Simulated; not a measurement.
Is this structure of CaHg₂Ru₂ stable?

Atoms and cell were relaxed at zero pressure (-8.7 % in volume from the start). The relaxed cell:

```
Ru Ca Hg
1.0
     4.70959    0.00000    0.00000
    -2.35480    4.07863    0.00000
     0.00000    0.00000    5.49212
Ru Ca Hg
2 1 2
Direct
  0.33333 0.66667 0.10396
  0.66667 0.33333 0.89604
  0.00000 0.00000 0.00000
  0.33333 0.66667 0.61299
  0.66667 0.33333 0.38701
```

Space group P-3m1 (No. 164); conventional cell a = 4.710 Å, b = 4.710 Å, c = 5.492 Å, α = 90.00°, β = 90.00°, γ = 120.00°.

All energies were calculated with an electronic-structure code (PBE; 420 eV; 8×8×5 Γ-centred mesh; fermi-dirac occupations of width 0.100 eV). Spin: none; no U, no spin-orbit coupling.

Problem. Where does it lie against the elements?

Solution. 0.495 eV an atom at 0 K against the elements' lowest computed crystals and the free molecules of gases, with no empirical correction.

Problem. Does it lie on the convex hull?

Solution. Among the phases that we computed and relaxed alike, the lowest mixture with other formulas is 40 % Ru + 60 % CaHg₂ (shares of atoms). The cell lies 772 meV an atom above it, so it would gain by splitting into them.

The start was: a known structure type with other elements put in, at an estimated volume. An invented cell need not be a known compound.

Caveats: differences under 20 meV an atom lie within the error of meshes and cutoff; no moments were allowed, so a magnetic state may lie lower; the relaxation keeps the start's symmetry, so a distorted cell may lie lower; no spin-orbit coupling, which can move compounds of heavy elements by tens of meV.

Time and hardware: the run behind this (5 atoms in its input) took 2 min on 2 threads of Arm Neoverse V1. Command: `dft run input.yaml --threads 2 --pin off --max-ram 3584MiB --backend cpu --events-out ev --progress --plain --runs-dir out`. The host was shared with other jobs. The program was a development build.
